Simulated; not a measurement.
Trial structures of LaTaO: starts and ends

The calculation used DFT PBE, scalar-relativistic, plane waves, PAW. Settings: cutoff 420 eV, Γ-centred meshes spaced at most about 0.3 Å⁻¹, and about 0.25 Å⁻¹ or finer for metals (2π included), Gaussian smearing. Collinear spin in cells that started with moments and kept them past the coarse steps, no spin elsewhere.

Each guess was relaxed in cell and atoms at zero pressure, within the symmetry of its start. Temperature and zero-point effects are left out. Coordination counts O atoms around La and Ta (those within 1.25 times the shortest such distance or 1.15 times the sum of covalent radii; a plus sign parts nearer from farther groups; the shortest distance is added where it is long for a bond).

```tsv
guess	made from	start group	V start (Å³/atom)	end group	V end (Å³/atom)	coordination at the end	gap on mesh (eV)	largest moment (μB)	E over the lowest end (meV/atom)
1	random cell	P-6m2	21.8	P-6m2	26.6	La 3, Ta 6 from 3.9 Å	0	1.9	1130
2	MnAlGe type	P4/nmm	18.0	P4/nmm	20.7	La 4, Ta 1	0	-	229
3	SrSbPt type	P-6m2	20.2	P-6m2	21.0	La 6 from 3.6 Å, Ta 3	0	-	584
4	random cell	P4/mmm	21.3	P4/mmm	28.4	La 4, Ta 1	0	-	1332
5	NaFeAs type	P4/nmm	18.7	P4/nmm	18.7	La 4 from 3.4 Å, Ta 4	0	-	584
6	GdBiTe type	P4/nmm	18.0	?	?	?	?	?	?
7	GdOF type	P4/nmm	16.5	P4/nmm	23.1	La 4, Ta 2+8 from 4.5 Å	0	0.1	0
```

Guess 6 as it starts:

```
CELL_PARAMETERS angstrom
3.70634 0.00000 0.00000
0.00000 3.70634 0.00000
0.00000 0.00000 7.84202
ATOMIC_POSITIONS crystal
La 0.00000 0.50000 0.28294
La 0.50000 0.00000 0.71706
Ta 0.00000 0.00000 0.00000
Ta 0.50000 0.50000 0.00000
O 0.00000 0.50000 0.62710
O 0.50000 0.00000 0.37290
```

Question: Predict the end of this guess and its energy over the lowest end.

Answer: It ends in space group P4/nmm (No. 129), with a = 3.616 Å, c = 9.687 Å, 21.1 Å³/atom and no gap, without spin. It lies 69 meV/atom over the lowest end, above guess 7 and below guess 2. Counting O atoms around La and Ta, this end has La 1+4, Ta 4 from 4.3 Å and the lowest (guess 7) has La 4, Ta 2+8 from 4.5 Å.

Space group P4/nmm:1 (No. 129). a = 3.616 Å, b = 3.616 Å, c = 9.687 Å, α = 90.00°, β = 90.00°, γ = 90.00°
| atom | site | symmetry | x | y | z |
| --- | --- | --- | --- | --- | --- |
| La | 2c | 4mm | 0.0000 | 0.5000 | 0.3483 |
| Ta | 2a | -4m2 | 0.0000 | 0.0000 | 0.0000 |
| O | 2c | 4mm | 0.0000 | 0.5000 | 0.5942 |

The zero of energy is the elements' standard structures at the same level (O₂ as a molecule); no fitted shifts are applied.

Question: Is the lowest end bound against the elements?

Answer: Yes: its formation energy is −1.34 eV/atom. A negative formation energy is needed for stability but isn't enough: competing phases decide.

For metals, differences of a few meV/atom aren't resolved. Spin–orbit coupling, which can matter for Ta, is left out. Another magnetic order may lie lower. Cells relaxed within their symmetry can be saddle points. A lower structure may well exist outside this small set. Some structure types and database cells were kept out of the candidates from the start, so a known form may be missing.

Time and hardware: 7 of the runs behind this (PBE cell relaxation; inputs of 3 to 6 atoms) took 92 s to 7.6 min of wall time each (median 2.1 min), on one thread of Arm Neoverse V2. Launch command: `dft run input.yaml --threads 1 --pin off --max-ram 2560MiB --backend cpu --events-out ev --progress --plain --runs-dir out`. The hosts were shared with other jobs. The program was a development build.
